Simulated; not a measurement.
# BaO2: the cost of one run

Program: an electronic-structure code. Level of theory: DFT PBE, scalar-relativistic, plane waves, PAW. These are calculated values, not measurements.

1 further run of the same task is left out (set aside as unsound or not needed).

### Step 1. The structure to begin with

The structure is tetragonal, space group I4/mmm (No. 139). The conventional cell has a = 3.563 Å, b = 3.563 Å, c = 6.818 Å, α = 90.00°, β = 90.00°, γ = 90.00°. Around Sr (site symmetry 4/mmm) lie 10 O at 2.63 to 2.66 Å. Around O (site symmetry 4mm) lie 1 O at 1.50 Å.

Coordinates:

```cif
data_structure
_symmetry_space_group_name_H-M 'P 1'
_symmetry_Int_Tables_number 1
_cell_length_a 4.2388
_cell_length_b 4.2388
_cell_length_c 4.2388
_cell_angle_alpha 130.296
_cell_angle_beta 130.296
_cell_angle_gamma 72.934
_cell_volume 43.28
loop_
_atom_site_label
_atom_site_type_symbol
_atom_site_fract_x
_atom_site_fract_y
_atom_site_fract_z
_atom_site_occupancy
Sr1 Sr 0.00000 0.00000 0.00000 1
O1 O 0.38981 0.38981 0.00000 1
O2 O 0.61019 0.61019 0.00000 1
```

It goes back to an entry of the Materials Project, which need not be the stable form.

This cell was relaxed beforehand with the same method: volume 14.43 Å³/atom, gap on the mesh 2.99 eV.

### Step 2. The substitution Sr → Ba

The start of BaO2: fractional positions of relaxed SrO2, cell scaled by 1.040, a guess from tabulated radii.

### Step 3. Probe: one point at the start (BaO2)

input.yaml reads:

```yaml
crystal:
  lattice:
    - [-1.852050505, 1.852050505, 3.5438844867]
    - [1.852050505, -1.852050505, 3.5438844867]
    - [1.852050505, 1.852050505, -3.5438844867]
  atoms:
    - { symbol: Ba, position: [0.0, 0.0, 0.0] }
    - { symbol: O, position: [0.3898079161, 0.3898079161, 0.0] }
    - { symbol: O, position: [0.6101920839, 0.6101920839, 0.0] }
basis:
  ecutwfc: 420
kpoints:
  mp_grid: { grid: [6, 6, 6] }
hamiltonian:
  xc: pbe
scf:
  occupations: { method: gaussian, width: 0.1 }
output:
  forces: true
  stress: true
  eigenvalues: true
```

**Question.** How long does this run take on 1 thread of an x86-64 CPU, shared host, and how much memory does it need?

About 1 s, with a peak of 0.47 GiB.
